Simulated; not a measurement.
Computed with DFT PBE, scalar-relativistic, plane waves, PAW. All cells share a 420 eV cutoff and Γ-centred k meshes spaced about 0.3 Å⁻¹ or finer (0.25 for metals, 2π included). No spin polarisation.

Relaxed structures of NbS₂F, with energies over the first row. Coordination counts F or S atoms around Nb (for each partner element, those within 1.25 times its shortest distance or 1.15 times the sum of covalent radii, where it is the nearest in units of that sum or under 1.3; a slash parts the counts of unlike sites).

```
#    form                              sites  V (Å³/atom)  coordination  ΔE (meV/atom)
1      Cm              Nb 2a; S 2a, 2a; F 2a         32.9          Nb 4              0
2    Amm2  Nb 2a, 2a; S 2b, 2a, 4d; F 2b, 2a         25.1        Nb 5/6             48
3  P4/mmm                  Nb 1a; S 2f; F 1b         23.3          Nb 6             63
4  P6/mmm                  Nb 1a; S 2c; F 1b         17.9          Nb 8            111
```

A further structure, relaxed alike:

```yaml
crystal:
  lattice:
    - [-4.26208, 4.26208, 3.15539]
    - [4.26208, -4.26208, 3.15539]
    - [4.26208, 4.26208, -3.15539]
  atoms:
    - { symbol: Nb, position: [0.63611, 0.63611, 0.00000] }
    - { symbol: Nb, position: [0.38611, 0.88611, 0.50000] }
    - { symbol: S, position: [0.36597, 0.66005, 0.70592] }
    - { symbol: S, position: [0.95413, 0.66005, 0.29408] }
    - { symbol: S, position: [0.41005, 0.20413, 0.79408] }
    - { symbol: S, position: [0.41005, 0.61597, 0.20592] }
    - { symbol: F, position: [0.93505, 0.93505, 0.00000] }
    - { symbol: F, position: [0.68505, 0.18504, 0.50000] }
```

**Question.** Where does it fall in the ranking, and at what energy?

**Answer.** It falls between rows 1 and 2, 10 meV/atom above row 1, with space group I4_1md (No. 109) and 28.7 Å³/atom. Counting F or S atoms around Nb, this cell has Nb 5 and row 1 has Nb 4. Nb has 1 F at 1.89 Å, 2 S at 2.26 Å and 2 S at 2.51 Å; S has 1 Nb at 2.26 Å and 1 Nb at 2.51 Å; F is surrounded by 1 Nb at 1.89 Å.

For metals, differences of a few meV/atom aren't resolved. Weakly bound directions are ill-defined at this level, which has no dispersion term (Cm), and this can change margins and order among such cells. With atoms moved at random, row 1 came back, yet its phonons dip to 13i cm⁻¹, so its stability is open. With atoms moved at random, the further cell came back. Row 2, row 3 and row 4 had no clear such test and can be saddle points.

Wall times, where recorded: PBE cell relaxation (5 runs, 4 to 8 atoms), 35 s to 5.3 min each on one thread; PBE phonon run, 14 min on 3 threads. They ran on Arm Neoverse V1. Launch command of the longest: `dft run input.yaml --threads 3 --pin off --max-ram 7680MiB --backend cpu --events-out ev --progress --plain --runs-dir out`. This isn't a like-for-like benchmark. The hosts were shared, so the times are rough. The program was a development build.
